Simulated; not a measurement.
Theory: DFT PBE, scalar-relativistic, plane waves, PAW. All cells share a 420 eV cutoff and Γ-centred k meshes spaced at most about 0.3 Å⁻¹ (about 0.25 or finer for metals, 2π included). No spin polarisation.

These are static total energies at zero pressure.

Problem. Order these relaxed structures of AlB₂P₃ by energy, lowest first, with the energy over the lowest of them.
1.

Space group P6mm (No. 183). a = 4.233 Å, b = 4.233 Å, c = 4.903 Å, α = 90.00°, β = 90.00°, γ = 120.00°
```csv
atom,site,symmetry,x,y,z
Al,1a,6mm,0.0000,0.0000,0.1629
B,2b,3m.,0.3333,0.6667,0.0998
P,1a,6mm,0.0000,0.0000,0.6467
P,2b,3m.,0.3333,0.6667,0.6954
```

2.

Space group I-4m2 (No. 119). a = 3.394 Å, b = 3.394 Å, c = 15.087 Å, α = 90.00°, β = 90.00°, γ = 90.00°
```json
{"atom": "Al", "site": "2b", "symmetry": "-4m2", "x": "0.5000", "y": "0.5000", "z": "0.0000"}
{"atom": "B", "site": "4e", "symmetry": "2mm.", "x": "0.5000", "y": "0.5000", "z": "0.3236"}
{"atom": "P", "site": "4f", "symmetry": "2mm.", "x": "0.5000", "y": "0.0000", "z": "0.3962"}
{"atom": "P", "site": "2c", "symmetry": "-4m2", "x": "0.0000", "y": "0.5000", "z": "0.2500"}
```

Solution. 2 (0 meV/atom), 1 (985 meV/atom). Cell 1 holds P–P nets (shortest 2.44 Å); in cell 2 the shortest P–P distance is 3.26 Å. Both come from invented guesses.

Cells relaxed within their symmetry can be saddle points. Some types were kept out of the candidates beforehand, so the set may lack a known form.
